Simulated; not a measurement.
input.yaml

```yaml
crystal:
  lattice:
    - [5.1845217471, 0.0, 0.0]
    - [-2.5922608735, 4.4899275394, 0.0]
    - [0.0, 0.0, 8.5498784101]
  atoms:
    - { symbol: Rb, position: [0.3333333333, 0.6666666667, 0.25] }
    - { symbol: Rb, position: [0.6666666667, 0.3333333333, 0.75] }
hamiltonian:
  xc: revpbe
  pseudopotentials:
    kind: paw
    paw:
      Rb: "pseudopotentials/Rb.paw"
basis:
  ecutwfc: 420
  fft_grid_basis: typed
kpoints:
  mp_grid: { grid: [12, 12, 6], shift: [0, 0, 0] }
magnetization:
  spin_polarized: false
scf:
  occupations: { method: fermi_dirac, width: 0.1 }
```

and its output:

```
Engine: dft, x86_64-unknown-linux-gnu
Pseudopotentials: kind: paw
Pseudopotential: Rb, paw, valence charge 9, recommended cutoff 420 eV (normal) 
Functional definition: revPBE
  parameter kappa = 1.245
  parameter beta = 0.06672455060314922
  exchange = pbe_x(kappa = kappa, mu = beta*pi^2/3)
  correlation = pbe_c(beta = beta)
Crystal: 2 atoms, lattice volume = 199.025 Å³
Basis set: ecut = 420 eV, 3887 PW (Γ)
Bands: 13, of which v1, the nominal top of the filled ones, is band 9 counted from 1 (8 counted from 0)
Symmetry: 24 space group operations
Space group: P63/mmc (ITA 194), of the structure as read, at distance tolerance 5.8e-5 Å
k-points: 76 of 864
Non-local potential: Rb, projectors of the file, l = 0: 3, l = 1: 2, l = 2: 2
PAW form: soft (Blöchl's): semilocal exchange-correlation on the pseudo side does not see the compensation charge
PAW frozen core: Rb, regenerated for the run's functional, and the local potential with it (the file was generated under x = pbe(κ = 0.804, μ = 0.2195149727645171), c = pbe(β = 0.06672455060314922))
PAW one-centre angular grid: Rb, 110 points (default); XC on 64 Gauss nodes
Initial density: superposition of atomic densities (neutral atoms: chi_scale 0, normalization atom), corrected by the library's trained network
Initial wavefunctions: pseudopotential atomic-orbital guess
Functional: x = revpbe(κ = 1.245, μ = 0.2195149727645171), c = pbe(β = 0.06672455060314922)
SCF iter   1: F=—  HF=-6544.420580 eV  |F-HF|=—  |Δ(HF+E_count)|=         —  Δρ=7.61e-4  dr2=1.13e-3  ethr=1.77e-3  ⟨swp⟩=7.5  Hψ=6553  notcnv=0
SCF iter   2: F=—  HF=-6544.422103 eV  |F-HF|=—  |Δ(HF+E_count)|=   1.52e-3  Δρ=5.59e-4  dr2=6.39e-4  ethr=6.30e-6  ⟨swp⟩=2.5  Hψ=2313  notcnv=0
SCF iter   3: F=—  HF=-6544.422508 eV  |F-HF|=—  |Δ(HF+E_count)|=   4.05e-4  Δρ=1.85e-4  dr2=1.03e-4  ethr=3.55e-6  ⟨swp⟩=1.8  Hψ=1087  notcnv=0
SCF iter   4: F=—  HF=-6544.422537 eV  |F-HF|=—  |Δ(HF+E_count)|=   2.85e-5  Δρ=1.57e-4  dr2=5.64e-5  ethr=5.74e-7  ⟨swp⟩=1.7  Hψ=1067  notcnv=0
SCF iter   5: F=—  HF=-6544.422597 eV  |F-HF|=—  |Δ(HF+E_count)|=   6.08e-5  Δρ=2.49e-5  dr2=2.72e-6  ethr=3.13e-7  ⟨swp⟩=1.8  Hψ=1077  notcnv=0
SCF iter   6: F=—  HF=-6544.422599 eV  |F-HF|=—  |Δ(HF+E_count)|=   1.33e-6  Δρ=8.29e-6  dr2=1.74e-7  ethr=1.51e-8  ⟨swp⟩=2.8  Hψ=1783  notcnv=0
SCF iter   7: F=-6544.422599 eV  HF=-6544.422599 eV  |F-HF|=2.21e-8  |Δ(HF+E_count)|=   2.50e-7  Δρ=3.93e-6  dr2=2.14e-8  ethr=5.56e-10  ⟨swp⟩=2.5  Hψ=2045  notcnv=0
SCF 1 converged in 7 iterations: F = -6544.422599 eV  dr2 = 2.14e-8
SCF converged after 7 iterations
Free energy (F): -6544.422599 eV
Harris-Foulkes:  -6544.422599 eV  (|F-HF|=2.21e-8)
Internal energy: -6544.361537 eV  (E = F + TS)
E sigma→0 (E₀):  -6544.392068 eV
Entropy (-TS):   -0.061062 eV (-30.531 meV/atom)
Fermi energy:    1.691162 eV
--- Per-component energies (eV) ---
  E_band       = -243.849154
  E_kinetic    = 381.555305
  E_local      = -1453.039654  (includes V_loc(G=0)·N_el)
  E_nonlocal   = 345.375054
  E_hartree    = 412.759477
  E_xc         = -259.416659
  E_vxc        = -270.477560  (∫ρ·V_xc dr)
  E_paw        = -5244.564897  (= ΣΔE_a)
  E_vpaw       = -72.779123  (= ΣTr[D̂ρ^β])
  E_aug_tail   = -0.000001  (compensation charges beyond the density's cutoff)
  E_ewald      = -726.935523
  E_core_change = -0.094639  (= ΣΔE_core)
  E_smearing   = -0.061062  (= −TS)
  E_closure    = 0.000000  (closes the sum)
  Σ components = -6544.422599   (vs F -6544.422599, Δ=0.00e0)
```

Cost: the run behind this (2 atoms in its input) needed 3.6 s of wall time on 2 threads of Intel Xeon Platinum 8259CL (Skylake/Cascade Lake). The host was shared, so the time is rough. The program was a development build.
